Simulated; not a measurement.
Ionic part of the dielectric constant of LiBr, mode by mode

Level of theory: DFT PBE, scalar-relativistic, plane waves, PAW. Plane waves to 420 eV; Γ-centred k mesh 6×6×6; fixed occupations. No spin polarisation. Phonons by linear response, acoustic sum rule imposed.

Space group R32 (No. 155), trigonal, a = 8.334 Å, c = 14.469 Å. Around Li on a site of symmetry 3 lie 4 Br at 2.50–2.53 Å and 3 Li at 3.28 Å; around Li on a site of symmetry 2 lie 4 Br at 2.59–2.64 Å and 2 Li at 3.28 Å; Br on a site of symmetry 3 is surrounded by 4 Li at 2.50–2.59 Å; Br on a site of symmetry 2 is surrounded by 4 Li at 2.53–2.64 Å.

The structure comes from a generated guess, relaxed at this level; another structure or a mixture of phases may lie lower.

The primitive cell has V = 290.13 Å³ and ε∞,yy = 2.498. Each polar mode adds Δε = (4.92064×10⁷/V)·S/ν² along y, with S its oscillator strength in e²/amu, ν in cm⁻¹ and V in Å³.

Question: From these modes, find each Δε and ε0,yy.
```tsv
ν (cm⁻¹)	S_yy (e²/amu)
67.20	0.00428
85.27	0.00101
190.36	0.06894
226.20	0.00172
268.83	0.657
292.99	0.09708
347.37	0.00661
```

Answer:
```csv
ν (cm⁻¹),Δε
67.20,0.16
85.27,0.02
190.36,0.32
226.20,0.01
268.83,1.54
292.99,0.19
347.37,0.01
```

The sum is 2.25, so ε0,yy = 4.75; the run's tensor has 4.76.

Question: Where do the longitudinal modes lie for a wave vector along y?

Answer: At 68.31, 85.49, 195.32, 226.29, 289.23, 344.47, 362.10 cm⁻¹. The Lyddane–Sachs–Teller product Π(ν_LO/ν_TO)² = 1.90 agrees with ε0/ε∞ = 1.90.

Timing: the PBE phonon run behind this needed 5.2 min (wall time) on 4 threads of Arm Neoverse V2, with a peak memory of 4.3 GiB. Command: `dft run input.yaml --threads 4 --pin off --max-ram 8192MiB --backend cpu --events-out ev --progress --plain --runs-dir out`. The host was shared, and the program was a development build.
